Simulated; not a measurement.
This is a relaxation of cell and atoms with the program on HfSnO₄ on the sites of the cubic fluorite structure (relaxed group R-3m); the level of theory is r2SCAN. It starts from the PBE minimum.

```yaml
crystal:
  lattice:
    - [1.7811672584, 1.0283573943, 6.1183615607]
    - [-1.7811672584, 1.0283573943, 6.1183615607]
    - [0.0, -2.0567147941, 6.1183615598]
  atoms:
    - { symbol: Hf, position: [0.0, 0.0, 0.0] }
    - { symbol: O, position: [0.123882526, 0.123882526, 0.123882526] }
    - { symbol: O, position: [0.3751392505, 0.3751392505, 0.3751392505] }
    - { symbol: Sn, position: [0.5, 0.5, 0.5] }
    - { symbol: O, position: [0.6248607495, 0.6248607495, 0.6248607495] }
    - { symbol: O, position: [0.876117474, 0.876117474, 0.876117474] }
kpoints:
  mp_grid: { grid: [8, 8, 8] }
hamiltonian:
  xc: r2scan
scf:
  occupations: { method: fermi_dirac, width: 0.02 }
relax:
  f_tol: 0.005
  cell: {}
```

Some lines of the output have been replaced by numbered gaps.
```
Pseudopotential: Hf, paw, valence charge 26, recommended cutoff 500 eV (meta_gga)
Pseudopotential: O, paw, valence charge 6, recommended cutoff 500 eV (meta_gga)
Pseudopotential: Sn, paw, valence charge 14, recommended cutoff 500 eV (meta_gga)
Functional definition: r2SCAN
Crystal: 6 atoms, lattice volume = 67.241 Å³
Basis set: ecut = 500 eV, 1733 PW (Γ), FFT grids on a1−a3, a2−a3, a3
Bands: 39, of which v1, the nominal top of the filled ones, is band 32 counted from 1 (31 counted from 0)
Symmetry: 12 space group operations
Space group: R-3m (ITA 166)
k-points: 65 of 512
relax step 1: F+E_penalty+E_count = -24051.45714504 eV  max|allowed force component| = 1.583e-1 eV/Å  Δτ_max = 0.0000 Å  P = -7.516 GPa  Ω = 67.241 Å³
--- Relaxed structure (5 steps of the walk, 5 accepted, 1 SCFs on fresh bases) ---
[1]
```

**Question.** Give the withheld lines. They hold the relaxed structure.

**Answer.**
```
[1]
  F+E_penalty+E_count = -24051.51383089 eV   max|allowed force component| = 1.295e-3 eV/Å
  cell:  # Å, volume = 64.9983 Å³
    - [1.767712, 1.020589, 6.004663]
    - [-1.767712, 1.020589, 6.004663]
    - [0.000000, -2.041178, 6.004663]
  atoms:
    - { symbol: Hf, position: [0.000000, 0.000000, 0.000000] }
    - { symbol: O, position: [0.124521, 0.124521, 0.124521] }
    - { symbol: O, position: [0.375645, 0.375645, 0.375645] }
    - { symbol: Sn, position: [0.500000, 0.500000, 0.500000] }
    - { symbol: O, position: [0.624355, 0.624355, 0.624355] }
    - { symbol: O, position: [0.875479, 0.875479, 0.875479] }
```
The trailing digits, and the zero of the energies, depend on the potentials and thresholds.

Run as `dft run input.yaml --threads 4 --pin off --max-ram 6451MiB --backend cpu --events-out ev --progress --plain --runs-dir out`. It took 8.8 s on 4 threads of AMD EPYC 9R45 96-Core Processor (Zen 5) (shared host), load about 0.2 per core; peak host memory 0.73 GiB.

No spin polarisation and no zero-point or thermal motion; the cell was built from a prototype and may be hypothetical.

Spin-orbit coupling is left out, which matters wherever the heavy atoms make up the band edges.
